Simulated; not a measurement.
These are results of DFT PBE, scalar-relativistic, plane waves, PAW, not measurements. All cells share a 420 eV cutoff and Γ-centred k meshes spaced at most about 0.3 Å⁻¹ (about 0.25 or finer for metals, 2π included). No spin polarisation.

Temperature and zero-point effects are left out.

Two relaxed structures of Zr₃AlN₃:

A.

```
CELL_PARAMETERS angstrom
3.24557 0.00000 0.00000
0.00000 3.24557 0.00000
0.00000 0.00000 8.47646
ATOMIC_POSITIONS crystal
Zr 0.50000 0.50000 0.27658
Zr 0.50000 0.50000 0.72342
Zr 0.00000 0.00000 0.00000
Al 0.00000 0.00000 0.50000
N 0.00000 0.00000 0.26360
N 0.00000 0.00000 0.73640
N 0.50000 0.50000 0.00000
```

B.

```
CELL_PARAMETERS angstrom
3.26537 0.00000 0.00000
-1.63269 2.82789 0.00000
0.00000 0.00000 9.96402
ATOMIC_POSITIONS crystal
Zr 0.33333 0.66667 0.77113
Zr 0.33333 0.66667 0.22887
Zr 0.00000 0.00000 0.50000
Al 0.00000 0.00000 0.00000
N 0.33333 0.66667 0.00000
N 0.66667 0.33333 0.63831
N 0.66667 0.33333 0.36169
```

Question: Which is lower in energy, and by how much?

Answer: A is lower, by 70 meV/atom. A has space group P4/mmm (No. 123), 12.8 Å³/atom and no gap on its mesh; B has space group P-6m2 (No. 187), 13.1 Å³/atom and no gap. Counting N atoms around Al and Zr (those within 1.25 times the shortest such distance or 1.15 times the sum of covalent radii; a slash parts the counts of unlike sites), A has Zr 5/6, Al 2 and B has Zr 4/6, Al 3. Both come from invented guesses.

Cells relaxed within their symmetry can be saddle points.
